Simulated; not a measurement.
# WC-type LaN

The computed numbers are results of PBEsol, scalar-relativistic (no spin polarisation) in a plane-wave PAW code at 420 eV, Γ-centred 10×10×10 mesh, 0.05 eV Gaussian smearing. The datasets are the program's generated set soft_2.

```cif
data_structure
_symmetry_space_group_name_H-M 'P-6m2'
_symmetry_Int_Tables_number 187
_cell_length_a 3.5179
_cell_length_b 3.5179
_cell_length_c 3.2047
_cell_angle_alpha 90.000
_cell_angle_beta 90.000
_cell_angle_gamma 120.000
_cell_volume 34.35
loop_
_atom_site_label
_atom_site_type_symbol
_atom_site_symmetry_multiplicity
_atom_site_Wyckoff_symbol
_atom_site_fract_x
_atom_site_fract_y
_atom_site_fract_z
_atom_site_occupancy
La1 La 1 a 0.00000 0.00000 0.00000 1
N1 N 1 f 0.66667 0.33333 0.50000 1
```

This is a trial structure; measured cells of the compound in the Crystallography Open Database are in space group Fm-3m (rock salt).

The cell above was scaled in volume, and shape and atoms were relaxed at each volume within its symmetry. Energies are counted from the cell above.

Cell and atoms are those of this level's equilibrium.

```
V (Å³/atom)  ΔE (meV/atom)  P (GPa)
      16.49           10.9      5.2
      16.83            2.7      2.5
      17.17            0.0      0.0
      17.52            2.5     -2.3
      17.86            9.6     -4.3
```

**Question.** What do the points give for the equilibrium volume, the bulk modulus and its pressure derivative (third-order Birch–Murnaghan)?

**Answer.** V0 = 17.18 Å³/atom, B0 = 119 GPa, B0′ = 3.6.

B0·V0 = 118.9 GPa × 17.18 Å³ = 12.75 eV/atom sets the scale: near the minimum ΔE ≈ ½ B0 V0 x², with x = V/V0 − 1, and a pressure of 1.2 GPa squeezes the volume by about 1 %. At the ends of the curve: x = −4.0 % predicts 10.3 meV/atom and the run gives 10.9; x = +4.0 % predicts 10.1 meV/atom and the run gives 9.6. The curve is steeper than the parabola on the compressed side and flatter on the expanded side: the bulk modulus rises with pressure.

These numbers lack spin–orbit coupling. The run is a metal.

Wall times with 2 atoms in the input, where recorded: PBEsol single point, 7.7 s; PBEsol fixed-volume relaxation (4 runs), 7.8 to 8.3 s each. They ran on 4 threads (processor not recorded). The times give a sense of scale, and aren't a controlled comparison. The program was a development build.
